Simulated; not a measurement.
**Sr$_{2}$PdO$_{2}$, a cell with a point defect**

```xyz
5
Lattice="-0.0149 3.5836 -0.0471 3.9993 -0.0168 -0.0339 2.0468 1.8688 -6.3132" Properties=species:S:1:pos:R:3 pbc="T T T"
Pd    2.0584    1.8698   -6.2242
O     1.9177    1.8562   -4.2839
O     3.7458    3.6927   -2.1791
Sr    2.1425    1.9406   -1.9380
Sr    4.0231    3.5230   -4.4205
```

Level: r2SCAN, no spin polarisation; 500 eV; 5×5×3 (shifted by 0, 0.5, 0 steps) mesh; fermi-dirac occupations (width 0.1 eV); the program, fixed geometry.

- Formation energy: -2.12 eV an atom against the elements' usual phases (free molecules for gases, crystals otherwise, with no correction for O₂ or N₂), so it is bound against them; other compounds may still compete. Relaxing would lower it.
- Stress: The pressure is 1.5 GPa (compression positive), so with the atoms held at these fractions the cell would first expand; the forces are large, so a full relaxation may end otherwise. The principal stresses -6.8, 2.0, 9.3 GPa differ, so its shape would change too.
- Contacts: Pd–O at 1.95 Å: least valence density 0.88 e/Å³ and ELF 0.22 there. O–Sr at 2.26 Å: least valence density 0.42 e/Å³ and ELF 0.13 there. Both are smooth PAW fields, read partly inside the augmentation spheres.
- Charges: Bader charges in e: Sr +1.50, Pd -0.27, O -1.38 to -1.33. In the mean Sr gives up most and O takes most.
- Electronic structure: The gap on the k mesh is 1.56 eV; the mesh may miss the band edges, so the true gap of this level can be smaller.
- Forces: The largest is on Pd1: 2.28 eV/Å, components (-0.42, 0.18, -2.24). It makes 165° with the line to a nearest neighbour, O2 at 1.95 Å, pointing away from it.

Origin: a cell with a point defect, so it need not be a known compound. Caveats: an odd or shifted mesh can miss the band edges, so this level's true gap may be smaller; atoms or cell far from equilibrium.

Timing: the run behind this (5 atoms in its input) took 69 s of wall time on 2 threads (processor not recorded). The program was a development build.
